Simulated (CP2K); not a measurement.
The system is RuN.

```
Ru N
1.0
     3.46120    0.00000    0.00000
     1.73060    2.99749    0.00000
     1.73060    0.99916    2.82606
Ru N
1 1
Direct
  0.00000 0.00000 0.00000
  0.25000 0.25000 0.25000
```

The cell comes from a database or a generator and needn't be the stable form of this composition.

Base run:

| Item | Value |
| --- | --- |
| Program | CP2K 2026.2 |
| Functional | PBEsol |
| Potentials or basis | POTENTIAL_UZH Ru GTH-PBE-q16, N GTH-PBE-q5; TZVP-MOLOPT-PBE-GTH basis |
| Density cutoff | 9184 eV |
| k mesh | 9 × 9 × 9 |
| Occupations | fermi-dirac, width 0.05 eV |
| Spin | no spin polarisation |

Its results: band gap on the k mesh none (metal or under the smearing width); pressure -39.4 GPa.

**Question.** After a change of settings the same cell gave: band gap on the k mesh none (metal or under the smearing width); pressure -30.4 GPa. Which change was it?
A. functional from PBEsol to HLE17
B. functional from PBEsol to RPBE
C. functional from PBEsol to LDA
D. functional from PBEsol to PW91

**Answer.** B.

RPBE binds less tightly than PBEsol, so the same cell stands under more pressure.

Caveats: the pressure on the cell as given is tens of GPa; the potentials were made for another functional, which shifts forces and pressure; the basis of atomic orbitals isn't converged, which shifts pressures, moduli and gaps.

Runs at the PBE level aren't shown here.

Timing: 6 timed runs behind this (inputs of 2 atoms) needed 55 s to 3 min of wall time each (median 57 s), on one thread of Arm Neoverse V1. Launch command: `OMP_NUM_THREADS=1 cp2k.psmp -i run_charges.inp -o run_charges.out`. The hosts were shared with other jobs, which can slow a run.
